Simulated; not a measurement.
# A decomposition energy, worked out: Ti5WC6

Level of theory: DFT PBE, scalar-relativistic, plane waves, PAW. Settings: cutoff 420 eV, Γ-centred meshes spaced at most about 0.3 Å⁻¹, and about 0.25 Å⁻¹ or finer for metals (2π included), Gaussian smearing. No spin polarisation.

Formation energies are uncorrected and refer to the elements' standard structures at the same level.

All energies are static (0 K, no zero-point motion). The k mesh leaves some 4 meV/atom of noise in the energy of each metallic cell. These runs have no spin–orbit coupling, which can matter for W. The reference form of C is held partly by dispersion forces, which this level lacks.

A trial structure of Ti5WC6 (reached from: Ti and W ordered on rock salt sites; relaxed: space group P-3m1 (No. 164), a = 3.063 Å, c = 15.072 Å) has a formation energy of -0.701 eV/atom. At its composition the lowest mixture among the elements and 8 reference phases computed alike (others may be missing) consists of these:

```tsv
phase	source	ΔE_f (eV/atom)
TiC (Fm-3m)	textbook type	-0.831
WC (P-6m2)	Materials Project	-0.145
```

Q: Write the balanced decomposition and find its energy per atom, per formula unit and per mole of formula units.

A: Balancing Ti, W and C gives Ti5WC6 → 5 TiC + WC. The left side holds 12 atoms, and the products take 10/12 (TiC) and 2/12 (WC) of them. The mixture therefore lies at 10/12 × (-0.831) + 2/12 × (-0.145) = -0.717 eV/atom. The reaction energy is -0.717 − (-0.701) = -0.016 eV/atom. Times 12 atoms that is -0.192 eV per Ti5WC6, and times 96.485 it is -19 kJ per mole of Ti5WC6. Decomposition is downhill, so the trial structure is unstable against this mixture. A margin this small is within the errors of the functional.
